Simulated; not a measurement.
## Li2NiCl4: phonons across the zone

All numbers below come from DFT PBE, scalar-relativistic, plane waves, PAW. Plane waves to 420 eV; Γ-centred k mesh 6×6×8; Gaussian smearing of 0.02 eV. Collinear spin, site moments 0.0, 0.0, 1.5, 0.1, 0.1, 0.1, 0.1 μB. Phonons by linear response, acoustic sum rule imposed.

Relaxed structure:
```yaml
crystal:
  lattice:
    - [3.66131, -5.13756, 0.00000]
    - [3.66131, 5.13756, 0.00000]
    - [0.00000, 0.00000, 3.56184]
  atoms:
    - { symbol: Li, position: [0.50000, 0.00000, 0.50000] }
    - { symbol: Li, position: [0.00000, 0.50000, 0.50000] }
    - { symbol: Ni, position: [0.00000, 0.00000, 0.00000] }
    - { symbol: Cl, position: [0.22402, 0.22402, 0.50000] }
    - { symbol: Cl, position: [0.77598, 0.77598, 0.50000] }
    - { symbol: Cl, position: [0.76473, 0.23527, 0.00000] }
    - { symbol: Cl, position: [0.23527, 0.76473, 0.00000] }
```

It was reached by relaxing an invented guess, and it needn't be the stable form of this composition. Some empty bands missed the eigensolver's threshold. The q mesh is coarse, so values between its points are rough.

Force constants from linear response on a 1×1×2 q mesh.

Question: Is the structure dynamically stable on the q mesh?

Answer: Yes, on this mesh: no mode is imaginary. Between the mesh points the interpolation dips to 10i cm⁻¹.

Question: Give the frequencies (cm⁻¹) at the zone-boundary points of high symmetry (interpolated where a point lies off the q mesh).

Answer:
```
 point                   q                                                                          frequencies
     Y  -0.500 0.500 0.000      10i 39 60 61 96 136 143 145 161 186 187 192 193 198 206 230 232 232 235 271 370
    C0  -0.377 0.623 0.000      37 45 59 61 100 134 143 146 168 180 182 192 193 198 210 221 227 233 252 273 362
SIGMA0   0.377 0.377 0.000      37 45 59 61 100 134 143 146 168 180 182 192 193 198 210 221 227 233 252 273 362
     Z   0.000 0.000 0.500   94 119 121 143 151 157 159 164 165 175 176 182 205 209 212 216 225 229 234 239 332
    A0   0.377 0.377 0.500  107 121 125 128 131 147 149 152 173 174 174 201 209 210 211 220 230 234 240 260 310
    E0  -0.377 0.623 0.500  107 121 125 128 131 147 149 152 173 174 174 201 209 210 211 220 230 234 240 260 310
     T  -0.500 0.500 0.500  106 119 120 122 134 146 150 152 166 172 177 200 209 210 214 222 222 231 236 261 324
     S   0.000 0.500 0.000      29 39 62 84 109 130 143 153 155 175 187 192 192 198 198 212 224 234 266 304 340
     R   0.000 0.500 0.500  105 121 126 135 143 150 153 155 164 181 183 198 203 206 210 218 226 231 254 277 280
```

Cost: the PBE phonon run behind this took 11 min of wall time on 3 threads of Intel Xeon 6975P-C (Granite Rapids), with a peak memory of 4.4 GiB. The command was `dft run input.yaml --threads 3 --pin off --max-ram 7680MiB --backend cpu --events-out ev --progress --plain --runs-dir out`. The host was shared with other jobs. The program was a development build.
